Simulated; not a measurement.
# Photoemission of Si(111) with Li on 50 % of the top atoms and H on the rest

Wanted: the XPS lines and the band structure of Si(111) with Li on 50 % of the top atoms and H on the rest.

Main program and level: unnamed code; DFT, PBE, plane-wave PAW, scalar-relativistic; PAW set soft_1, in the first sound run; inputs show where later runs differ.

Report form: the programs' logs are mostly left out.

### 1. Set-up

The cell holds 32 atoms: 2 Li, 6 H and 24 Si. Its edges and angles: a = 7.679 Å, b = 7.679 Å, c = 24.854 Å, α = 90.0°, β = 90.0°, γ = 60.0°. It derives from Si. How the cell was made: terminated face; group: Li; share of top atoms: 0.5; rest: H; oxygen in back bonds: 0; lower face: H. Regions: ad, 4 atoms (2 Li and 2 H); L1, 4 atoms (4 Si); L2, 4 atoms (4 Si); L3, 4 atoms (4 Si); mid, 4 atoms (4 Si); rest, 12 atoms (8 Si and 4 H). Vacuum lies along c.

### 2. Relaxing the atoms

Levels and vacuum steps follow bond lengths, so the atoms are relaxed first. 12 atoms are held to stand for the bulk. A dipole correction cancels the field between unlike faces.

Contents of input.yaml:

```yaml
crystal:
  lattice:
    - [7.6791796437, 0.0, 0.0]
    - [3.8395898218, 6.6503646517, 0.0]
    - [0.0, 0.0, 24.8537769138]
  atoms:
    - { symbol: Li, position: [0.0, 0.0, 0.718352666] }
    - { symbol: Li, position: [0.5, 0.0, 0.718352666] }
    - { symbol: H, position: [0.0, 0.5, 0.679324393] }
    - { symbol: H, position: [0.5, 0.5, 0.679324393] }
    - { symbol: Si, position: [0.0, 0.0, 0.624201986] }
    - { symbol: Si, position: [0.5, 0.0, 0.624201986] }
    - { symbol: Si, position: [0.0, 0.5, 0.624201986] }
    - { symbol: Si, position: [0.5, 0.5, 0.624201986] }
[... 20 atom lines left out ...]
    - { symbol: H, position: [0.0, 0.0, 0.281647334] }
    - { symbol: H, position: [0.5, 0.0, 0.281647334] }
    - { symbol: H, position: [0.0, 0.5, 0.281647334] }
    - { symbol: H, position: [0.5, 0.5, 0.281647334] }
kpoints:
  mp_grid: { grid: [3, 3, 1] }
scf:
  occupations: { method: fermi_dirac, width: 0.02 }
  n_extra_bands: 23
hamiltonian:
  xc: pbe
  pseudopotentials: { kind: paw, paw: { folder: soft_1 } }
output:
  forces: true
  write_potential: true
  volumetric_format: []
efield:
  axis: 3
  dipole_correction: true
relax:
  f_tol: 0.03
  max_steps: 70
  constraints: [{ sites: [20, 21, 22, 23, 24, 25, 26, 27, 28, 29, 30, 31] }]
```

Run with:

```bash
$ dft run input.yaml --threads 4 --pin off --max-ram 11264MiB --backend cpu --events-out ev --progress --plain --runs-dir out
```

Wall time 3 min (4 threads of Intel Xeon Platinum 8259CL at 2.50GHz (Skylake/Cascade Lake), shared host); peak memory 2.2 GiB; 10 min of CPU time.

Relaxation path:

| step | energy less that of the first step (eV) | largest force component (eV/Å) |
| --- | --- | --- |
| 1 | 0.0000 | 3.1955 |
| 2 | -0.4455 | 1.2417 |
| 3 | -0.5335 | 0.1951 |
| 4 | -0.5230 | 0.1642 |
| 5 | -0.5364 | 0.0105 |
| 6 | -0.5395 | 0.0505 |
| 7 | -0.5510 | 0.0815 |
| 8 | -0.5813 | 0.0925 |
| 9 | -0.6331 | 0.1257 |
| 10 | -0.7107 | 0.1705 |
| 11 | -0.8176 | 0.2168 |
| 12 | -0.9561 | 0.2609 |
| 13 | -1.1225 | 0.2891 |
| 14 | -1.3120 | 0.3076 |
| 15 | -1.4845 | 0.2862 |
| 16 | -1.6176 | 0.1679 |
| 17 | -1.6754 | 0.1217 |
| 18 | -1.7013 | 0.0955 |
| 19 | -1.7059 | 0.0274 |
| 20 | -1.7059 | 0.0278 |

Relaxation step 4 was tried and not accepted.

The run keeps the 4 symmetry operations that it works with, so distortions that break them were not tested.

The atoms that moved most (Å):

| atom | dx | dy | dz | length |
| --- | --- | --- | --- | --- |
| Li1 | 0.000 | 2.157 | -0.666 | 2.257 |
| Li2 | 0.000 | 2.157 | -0.666 | 2.257 |
| Si6 | 0.000 | -0.018 | 0.333 | 0.333 |
| Si5 | 0.000 | -0.018 | 0.333 | 0.333 |
| H4 | 0.000 | -0.225 | 0.066 | 0.234 |
| H3 | 0.000 | -0.225 | 0.066 | 0.234 |
| Si12 | 0.000 | 0.092 | 0.136 | 0.164 |
| Si11 | 0.000 | 0.092 | 0.136 | 0.164 |

Numbers from this step:

| Quantity | Value |
| --- | --- |
| free energy | -15762.4225 eV |
| Fermi energy | 0.6178 eV |
| symmetry operations | 4 |
| gap on the k-mesh | 0.8937 eV |
| ionisation potential, upper face | 2.968 eV |
| upper vacuum level less the lowest empty level (Kohn–Sham affinity) | 2.074 eV |
| ionisation potential, lower face | 4.651 eV |

The relaxation ends 53 meV an atom lower, with a largest force component of 0.028 eV/Å on the free atoms.

### 3. Bands by layer

This is the main run. States are solved along the surface zone's path and weighed by where they lie along the normal, since photoemission sees the top layers. The cell holds 4 small cells, so the bands are unfolded.

Contents of input.yaml:

```yaml
crystal:
  lattice:
    - [7.6791796437, 0.0, 0.0]
    - [3.8395898218, 6.6503646517, 0.0]
    - [0.0, 0.0, 24.8537769138]
  atoms:
    - { symbol: Li, position: [-0.1621721408, 0.3243442817, 0.6915585234] }
    - { symbol: Li, position: [0.3378278592, 0.3243442817, 0.6915585234] }
    - { symbol: H, position: [0.0168803289, 0.4662393422, 0.6819693725] }
    - { symbol: H, position: [0.5168803289, 0.4662393422, 0.6819693725] }
    - { symbol: Si, position: [0.0013699037, -0.0027398073, 0.6375882284] }
    - { symbol: Si, position: [0.5013699037, -0.0027398073, 0.6375882284] }
    - { symbol: Si, position: [0.0009658055, 0.4980683889, 0.618665103] }
    - { symbol: Si, position: [0.5009658055, 0.4980683889, 0.618665103] }
[... 20 atom lines left out ...]
    - { symbol: H, position: [0.0, 0.0, 0.281647334] }
    - { symbol: H, position: [0.5, 0.0, 0.281647334] }
    - { symbol: H, position: [0.0, 0.5, 0.281647334] }
    - { symbol: H, position: [0.5, 0.5, 0.281647334] }
kpoints:
  mp_grid: { grid: [3, 3, 1] }
scf:
  occupations: { method: fermi_dirac, width: 0.02 }
  n_extra_bands: 35
hamiltonian:
  xc: pbe
  pseudopotentials: { kind: paw, paw: { folder: soft_1 } }
output:
  forces: true
  write_potential: true
  volumetric_format: []
  dos:
    projected:
      site_lists:
        adsorbate: [0, 1, 2, 3]
        layer_1: [4, 5, 6, 7]
        layer_2: [8, 9, 10, 11]
        layer_3: [12, 13, 14, 15]
        middle: [16, 17, 18, 19]
        other_layers: [20, 21, 22, 23, 24, 25, 26, 27, 28, 29, 30, 31]
    de: 0.05
    e_range: [-30, 12]
    method: { smearing: { sigma: 0.12, scheme: gaussian } }
  eigenstates:
    kpoints:
      - [0.33333333, -0.33333333, 0.0]
      - [0.25, -0.375, 0.0]
      - [0.16666667, -0.41666667, 0.0]
      - [0.08333333, -0.45833333, 0.0]
      - [0.0, 0.5, 0.0]
      - [-0.08333333, 0.45833333, 0.0]
      # [... 29 more points ...]
      - [0.25, 0.5, 0.0]
      - [0.29166667, -0.41666667, 0.0]
    e_range: [-8.0, 6.0]
    unfold:
      supercell_matrix: [[2, 0, 0], [0, 2, 0], [0, 0, 1]]
      layers:
        axis: 3
        edges: [0.120706, 0.391723, 0.403439, 0.569766, 0.608395, 0.852497]
efield:
  axis: 3
  dipole_correction: true
```

The job ended after 2.5 min (4 threads; peak memory 4.4 GiB).

Numbers from this step:

- Fermi energy: 0.5952 eV
- zero of energy: valence-band maximum
- share of occupied states in no projected shell: 0.012 of the occupied states in the window

A(k,E), total over k along the path and E. Zero: valence-band maximum.

Values in eV⁻¹, 12 rows by 16 columns, each cell a mean:
```
1.56 1.82 2.74 3.78 3.99 4.51 5.32 5.28 3.75 2.61 2.06 2.11 2.05 2.17 2.29 1.54
1.64 1.72 1.95 2.24 2.75 3.49 3.32 3.38 2.66 2.02 1.93 1.42 1.35 2.29 2.14 1.65
1.32 1.21 0.98 0.90 1.08 1.37 2.14 1.81 1.61 1.98 2.08 2.40 2.45 2.04 1.20 1.32
0.17 0.18 0.18 0.20 0.26 0.43 0.80 0.64 0.39 0.45 0.80 1.06 1.12 0.47 0.21 0.18
0.34 0.39 0.47 0.59 0.85 1.98 3.42 2.85 1.55 0.92 0.61 0.52 0.49 0.43 0.37 0.34
0.32 0.39 0.55 1.00 2.33 3.13 2.64 3.02 2.72 1.96 1.65 1.36 1.25 0.68 0.39 0.33
1.47 1.24 1.57 2.53 2.29 1.76 0.80 1.04 2.14 2.03 2.18 2.34 2.27 2.02 1.48 1.48
1.64 2.22 2.60 1.88 1.76 0.56 0.40 0.44 1.01 1.72 1.26 1.38 1.59 2.30 2.22 1.65
2.64 2.35 1.69 1.61 0.88 0.65 0.63 0.63 0.68 1.28 1.42 1.15 1.15 1.27 2.17 2.63
0.69 0.65 1.03 0.85 0.51 0.39 0.35 0.37 0.47 0.72 1.11 0.71 0.55 0.53 0.54 0.68
0.63 1.12 1.12 0.89 0.78 0.74 0.73 0.73 0.73 0.80 1.01 1.14 0.61 0.59 0.62 0.57
1.47 1.06 0.89 0.69 0.64 0.72 0.76 0.74 0.69 0.66 0.84 1.20 1.63 1.58 1.46 1.53
```
Columns: k along the path (Å⁻¹) from 0 to 2.58; rows upwards: E (eV) from -7.25 to 4.06.

A(k,E), top over k along the path and E. Zero: valence-band maximum.

Ten even steps from '0' (0.05 eV⁻¹) to '9' (1.23 eV⁻¹), each cell a mean:
```
444568876566667655444444334434
223443466789998544334555655322
123455545666555433444333356421
554456654344444555454221344445
443322245667776665545555543344
000000000123332222333334321000
000000000000110000001111000000
000000000012321000000000000000
111112222356775432211111111111
011111113567567543332222211110
000000134432113433322222100000
111111333310001232233333321111
221123312210000121111222222222
112343122100000022111111233211
112321231000000012211111113311
554212210000000001210000001345
222222100000000000122211111112
000011000000000000011000000000
000111222111111111111100000000
001121000000000000011110000000
222111111111111111111123322222
010100000000000000001111111100
```
Columns: k along the path (Å⁻¹) from 0 to 2.58; rows upwards: E (eV) from -7.25 to 4.06.

A(k,E), middle over k along the path and E. Zero: valence-band maximum.

Ten even steps from '_' (0.05 eV⁻¹) to '@' (1.81 eV⁻¹), each cell a mean:
```
::::::--**%%@@%%**++**##****####****++==========--------::::
....::------==++**##%%@@@@@@@@**==----::::------==++==--....
::----::----==++**%%%%%%######++==------::::::::::==**==--::
**++========--::::--==++====++====----==--::::::::==----++**
::::::::..............::==--....::------==++========----::::
______________________......______..::------==++==::..______
________________________..______________....::::..__________
____________________..::----..______________________________
____________......::++******++==--::....____________________
____________....--++**%%@@%%**==--------::......____________
________....::==++++**++--==**##++--::::--------::..________
..::::------++**++++++::....--==++****++==------====--::::..
**++--::==**++--==++..........--------==++******++--====****
----==****++--====..__________..------------====++**++==----
::----==--::----::..____________..--::::::::::::--==++----::
----==--::::::::::................::::::............::==----
----::....::--..__________________..::......________..::----
________::--..______________________..--..__________________
______::::......____________________....::..________________
....--::....________________________......::::..__........__
++==::....::::::::::::::::::::::::::::::..::--==++++++++++++
..........______________________________..::::::::..........
```
Columns: k along the path (Å⁻¹) from 0 to 2.58; rows upwards: E (eV) from -7.25 to 4.06.

A(k,E), bottom over k along the path and E. Zero: valence-band maximum.

Values in eV⁻¹, 12 rows by 16 columns, each cell a mean:
```
0.49 0.49 0.67 0.97 1.11 1.36 1.75 1.69 1.01 0.60 0.50 0.51 0.49 0.59 0.72 0.49
0.32 0.34 0.37 0.48 0.68 0.93 0.86 0.90 0.73 0.51 0.45 0.35 0.34 0.62 0.41 0.32
0.19 0.17 0.13 0.10 0.11 0.18 0.44 0.32 0.25 0.43 0.53 0.65 0.69 0.43 0.19 0.19
0.03 0.03 0.03 0.04 0.06 0.10 0.17 0.14 0.08 0.09 0.15 0.20 0.20 0.08 0.04 0.03
0.03 0.03 0.05 0.08 0.18 0.56 1.08 0.87 0.41 0.19 0.10 0.08 0.08 0.05 0.03 0.03
0.05 0.06 0.12 0.27 0.70 0.93 0.68 0.85 0.81 0.61 0.48 0.36 0.32 0.14 0.06 0.05
0.31 0.31 0.47 0.78 0.72 0.50 0.22 0.28 0.66 0.57 0.61 0.69 0.68 0.63 0.37 0.32
0.58 0.74 0.83 0.63 0.51 0.15 0.11 0.12 0.26 0.58 0.39 0.34 0.36 0.58 0.71 0.58
1.02 0.90 0.66 0.49 0.25 0.22 0.22 0.22 0.22 0.36 0.58 0.61 0.64 0.66 0.86 1.02
0.17 0.14 0.21 0.23 0.19 0.15 0.14 0.14 0.18 0.23 0.25 0.16 0.13 0.12 0.13 0.16
0.14 0.27 0.35 0.32 0.29 0.28 0.29 0.29 0.28 0.31 0.35 0.30 0.15 0.14 0.14 0.13
0.36 0.32 0.30 0.23 0.20 0.22 0.22 0.22 0.20 0.19 0.27 0.39 0.46 0.43 0.38 0.37
```
Columns: k along the path (Å⁻¹) from 0 to 2.58; rows upwards: E (eV) from -7.25 to 4.06.

Peaks of A(k,E) at the labelled points: for each region the eleven nearest the zero at most, each over 6 % of that point's highest, less those above the energy where the solved bands run out; weight and spread sum the levels within three half widths or 0.3 eV, so near peaks share levels. Peaks of the spectral function, the first 40 of 120 rows:

| point | weight on | E (eV) | A (1/eV) | weight near the peak | rms spread of levels (eV) |
| --- | --- | --- | --- | --- | --- |
| K | total | -6.63 | 3.166 | 2.055 | 0.049 |
| K | total | -5.55 | 0.505 | 0.161 | 0 |
| K | total | -4.01 | 3.841 | 3.329 | 0.23 |
| K | total | -3.35 | 1.934 | 1.429 | 0.276 |
| K | total | -2.41 | 3.029 | 2.316 | 0.21 |
| K | total | -0.49 | 0.667 | 0.351 | 0 |
| K | total | 2.33 | 2.971 | 3.031 | 0.239 |
| K | total | 3.65 | 1.836 | 2.147 | 0.217 |
| K | total | 4.07 | 2.483 | 2.888 | 0.326 |
| K | top | -6.67 | 0.526 | 0.341 | 0.061 |
| K | top | -5.55 | 0.158 | 0.072 | - |
| K | top | -4.03 | 0.821 | 0.687 | 0.24 |
| K | top | -2.45 | 0.529 | 0.421 | 0.241 |
| K | top | -1.61 | 0.2 | 0.111 | 0.164 |
| K | top | -0.49 | 0.349 | 0.203 | 0 |
| K | top | 1.99 | 0.917 | 0.803 | 0.175 |
| K | top | 3.65 | 0.552 | 0.655 | 0.217 |
| K | top | 4.07 | 0.76 | 0.886 | 0.329 |
| K | middle | -6.63 | 1.53 | 0.99 | 0.043 |
| K | middle | -5.55 | 0.145 | 0.026 | 0 |
| K | middle | -4.21 | 0.994 | 0.914 | 0.232 |
| K | middle | -3.33 | 0.646 | 0.414 | 0.224 |
| K | middle | -2.39 | 1.664 | 1.243 | 0.176 |
| K | middle | -0.49 | 0.146 | 0.064 | 0 |
| K | middle | 2.35 | 1.373 | 1.306 | 0.228 |
| K | middle | 3.63 | 0.494 | 0.513 | 0.22 |
| K | middle | 4.05 | 0.574 | 0.694 | 0.339 |
| K | bottom | -6.59 | 0.788 | 0.486 | 0.011 |
| K | bottom | -3.97 | 1.619 | 1.166 | 0.132 |
| K | bottom | -3.35 | 0.965 | 0.635 | 0.214 |
| K | bottom | -2.37 | 0.641 | 0.456 | 0.217 |
| K | bottom | 2.33 | 0.579 | 0.491 | 0.21 |
| K | bottom | 3.65 | 0.59 | 0.733 | 0.214 |
| K | bottom | 4.07 | 0.849 | 0.969 | 0.315 |
| Γ | total | -6.65 | 1.304 | 0.948 | 0.099 |
| Γ | total | -5.55 | 1.406 | 0.821 | 0 |
| Γ | total | -3.83 | 0.976 | 0.684 | 0.131 |
| Γ | total | -2.49 | 0.893 | 0.459 | 0.142 |
| Γ | total | -1.75 | 1.017 | 0.431 | 0.108 |
| Γ | total | -0.81 | 4.516 | 4.587 | 0.201 |

The DOS has structure finer than the step of the table below, so its rows give means over 1 eV, whole bins alone (the curve runs from -13.4 to 3.87 eV). Peaks (eV: height): total -4.0: 24.6, -2.4: 24.3, -2.0: 24.2, 3.7: 31.8; Si 3p -4.0: 18.4, -3.1: 19.6, -2.4: 21.8, -2.0: 22.2; Si 3s -9.8: 8.07, -9.5: 9.04, -8.9: 9.77, -6.5: 7.89; H 1s -6.7: 1.24, -5.4: 1.44, -4.5: 1.29, -4.0: 3.94; Li 2p* 1.8: 3.93.

* holds the states left over by the projection beside any projected weight of its own. Table of DOS by E, zero at the valence-band maximum; means over each step; values in states/eV/cell:

| E (eV) | total | Si 3p | Si 3s | H 1s | Li 2p* | Li 2s |
| --- | --- | --- | --- | --- | --- | --- |
| -12 | 0.205 | 0.0114 | 0.184 | 0.00408 | 0.00209 | 0.00381 |
| -11 | 4.13 | 0.719 | 3.17 | 0.128 | 0.0357 | 0.0740 |
| -10 | 7.09 | 1.70 | 5.00 | 0.270 | 0.0532 | 0.0626 |
| -9 | 8.67 | 2.28 | 5.91 | 0.393 | 0.0578 | 0.0285 |
| -8 | 5.16 | 1.52 | 3.12 | 0.467 | 0.0363 | 0.0105 |
| -7 | 8.55 | 3.73 | 3.96 | 0.748 | 0.0830 | 0.0283 |
| -6 | 8.20 | 4.00 | 3.31 | 0.781 | 0.0934 | 0.0270 |
| -5 | 4.34 | 2.36 | 1.19 | 0.693 | 0.0561 | 0.0314 |
| -4 | 11.5 | 8.48 | 1.28 | 1.56 | 0.151 | 0.0378 |
| -3 | 15.5 | 13.6 | 0.954 | 0.755 | 0.171 | 0.0355 |
| -2 | 18.7 | 17.0 | 0.898 | 0.524 | 0.238 | 0.0396 |
| -1 | 8.68 | 7.93 | 0.310 | 0.111 | 0.179 | 0.154 |
| 0 | 3.19 | 2.88 | 0.121 | 0.0201 | 0.0902 | 0.0802 |
| 1 | 2.96 | 1.58 | 0.732 | 0.0632 | 0.449 | 0.130 |
| 2 | 15.2 | 7.39 | 3.20 | 0.427 | 2.74 | 1.44 |
| 3 | 19.1 | 9.98 | 2.72 | 0.678 | 4.94 | 0.745 |

Sums over each group's atoms; a table of it gives point samples, which can step over narrow peaks. The DOS of the group by E, zero at the valence-band maximum; 7 of 13 lines; values in states/eV:

| E (eV) | other layers: Si 3p | layer 1: Si 3p | layer 2: Si 3p | middle: Si 3p | layer 3: Si 3p | other layers: Si 3s | layer 1: Si 3s |
| --- | --- | --- | --- | --- | --- | --- | --- |
| -12.0 | 0 | 0 | 0 | 0 | 0 | 8.0e-5 | 3.6e-5 |
| -11.5 | 0.0611 | 0.0380 | 0.0313 | 0.0353 | 0.0346 | 0.364 | 0.171 |
| -11.0 | 0.0386 | 0.0289 | 0.0299 | 0.0572 | 0.0604 | 0.444 | 0.231 |
| -10.5 | 0.380 | 0.177 | 0.194 | 0.297 | 0.312 | 1.54 | 0.632 |
| -10.0 | 0.494 | 0.204 | 0.308 | 0.215 | 0.187 | 1.79 | 0.859 |
| -9.5 | 0.741 | 0.353 | 0.334 | 0.580 | 0.568 | 2.00 | 0.662 |
| -9.0 | 1.26 | 0.645 | 0.674 | 0.541 | 0.521 | 3.68 | 1.71 |
| -8.5 | 0.469 | 0.207 | 0.256 | 0.332 | 0.315 | 1.06 | 0.446 |
| -8.0 | 0.509 | 0.104 | 0.289 | 0.0644 | 0.137 | 1.16 | 0.618 |
| -7.5 | 0.614 | 0.363 | 0.342 | 0.283 | 0.348 | 0.983 | 0.525 |
| -7.0 | 0.329 | 0.203 | 0.202 | 0.206 | 0.181 | 0.417 | 0.200 |
| -6.5 | 2.57 | 1.13 | 1.26 | 1.57 | 1.39 | 2.62 | 0.837 |
| -6.0 | 1.39 | 0.736 | 0.431 | 1.20 | 1.13 | 1.26 | 0.254 |
| -5.5 | 0.771 | 0.752 | 0.566 | 0.258 | 0.367 | 0.616 | 0.458 |
| -5.0 | 0.379 | 0.382 | 0.358 | 0.502 | 0.579 | 0.180 | 0.268 |
| -4.5 | 0.591 | 1.26 | 0.958 | 0.525 | 0.573 | 0.0737 | 0.225 |
| -4.0 | 9.01 | 1.85 | 2.27 | 1.21 | 1.42 | 0.317 | 0.405 |
| -3.5 | 3.90 | 1.02 | 1.30 | 1.50 | 1.65 | 0.384 | 0.106 |
| -3.0 | 4.76 | 2.03 | 3.01 | 2.52 | 2.95 | 0.234 | 0.246 |
| -2.5 | 5.35 | 2.18 | 2.58 | 3.44 | 3.30 | 0.304 | 0.421 |
| -2.0 | 7.69 | 2.96 | 3.24 | 3.73 | 2.67 | 0.352 | 0.176 |
| -1.5 | 3.34 | 1.78 | 1.97 | 2.23 | 1.79 | 0.113 | 0.128 |
| -1.0 | 2.97 | 1.48 | 1.43 | 0.952 | 1.01 | 0.00327 | 0.00916 |
| -0.5 | 1.93 | 5.31 | 1.52 | 1.16 | 1.89 | 0.0685 | 0.652 |
| 0.0 | 0.410 | 0.300 | 0.173 | 0.276 | 0.278 | 6.8e-4 | 7.0e-4 |
| 0.5 | 4.9e-4 | 0.00167 | 0.00204 | 6.6e-4 | 0.00128 | 3.5e-4 | 9.1e-4 |
| 1.0 | 0.359 | 0.588 | 0.423 | 0.406 | 0.456 | 0.177 | 0.174 |
| 1.5 | 1.20 | 1.09 | 0.787 | 0.560 | 0.607 | 0.491 | 0.398 |
| 2.0 | 1.86 | 1.28 | 0.825 | 0.906 | 1.06 | 0.904 | 0.393 |
| 2.5 | 2.46 | 1.75 | 1.77 | 1.40 | 1.49 | 0.878 | 0.555 |
| 3.0 | 3.09 | 1.90 | 1.56 | 2.08 | 2.17 | 1.01 | 0.329 |
| 3.5 | 4.88 | 2.31 | 2.60 | 1.97 | 1.85 | 0.919 | 0.404 |

This run's widths, added to any smearing of the DOS itself: Gaussian 0.15 eV, Lorentzian 0.2 eV plus 0.03 an eV of depth. The intensity by binding energy, zero at the valence-band maximum; values in % of the maximum within 13 eV:

| binding energy (eV) | 21.2 eV | 100 eV | 1486.7 eV | 8047.8 eV |
| --- | --- | --- | --- | --- |
| -1 | 1.32 | 2.07 | 1.15 | 0.716 |
| 0 | 6.56 | 14.3 | 5.62 | 2.27 |
| 1 | 21.3 | 46.9 | 17.5 | 5.73 |
| 2 | 55.7 | 98.6 | 44.2 | 19.4 |
| 3 | 63.7 | 84.2 | 39.6 | 19.5 |
| 4 | 98.3 | 67.3 | 43.1 | 28.2 |
| 5 | 39.4 | 29.5 | 28.6 | 24.7 |
| 6 | 51.1 | 45.7 | 57.7 | 53.8 |
| 7 | 43.0 | 38.4 | 52.8 | 50.3 |
| 8 | 33.4 | 33.3 | 53.9 | 53.1 |
| 9 | 42.4 | 56.0 | 98.2 | 98.1 |
| 10 | 30.6 | 41.6 | 75.3 | 75.8 |
| 11 | 12.8 | 22.8 | 42.6 | 43.0 |
| 12 | - | 4.85 | 9.01 | 9.07 |
| 13 | - | 1.68 | 2.87 | 2.85 |

(Continued in part 2 of 2.)

[Logs are printed without paths, hosts, clocks, repeated set-up lines and the standing remarks that a program may print on its own settings, such as how far it seeks lower states.]

[Hosts, paths, dates, database ids (printed as entryN), source tags and the programs' standing remarks are cut or masked in the printed files.]

[Maps of the electrostatic potential energy from the program leave out the sawtooth potential of an applied field or a dipole correction, so their vacuum need not be flat; work functions include it.]
